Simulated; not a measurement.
System: TlAsPd2 (copper gold prototype, strained and with displaced atoms), 4 atoms in the cell.

Method: PBE, plane waves, PAW datasets (generated soft set 1) (development build).

Cutoff 420 eV; k-mesh 2×2×2 shifted by (0.5, 0.5, 0.5) steps; Fermi–Dirac smearing of 0.15 eV; no spin polarisation; no spin–orbit coupling.

```xyz
4
Lattice="4.4150 0.0490 0.0564 0.0490 4.2366 -0.0582 0.0564 -0.0582 4.4570" Properties=species:S:1:pos:R:3:forces:R:3 pbc="T T T" pressure_GPa=-8.58
Tl    0.3652    0.0786    2.1333    0.2816    0.1196    0.2449
Pd    0.4944    2.2499    4.3899   -0.0339   -0.3653    0.0202
As    2.8825    0.1903    4.5369   -0.3417    0.0534   -0.1790
Pd    2.5985    2.4560    2.1460    0.0940    0.1924   -0.0862
```

Forces are in eV/Å.

```yaml
Largest_force: 0.392 eV/Å on Tl1
Smearing_term_TS: 25.3 meV/atom
Valence_electrons: 64
Irreducible_k-points: 4
CPU_time: roughly 4 core-seconds on a shared host
```

The stress includes the program's correction for the finite plane-wave basis.

The k-mesh is coarse, so these values belong to this mesh and can lie far from the converged ones. The elements were drawn onto a prototype; most such cells aren't known phases. Spin–orbit coupling is left out, which matters for 6p elements such as Tl, Pb and Bi.
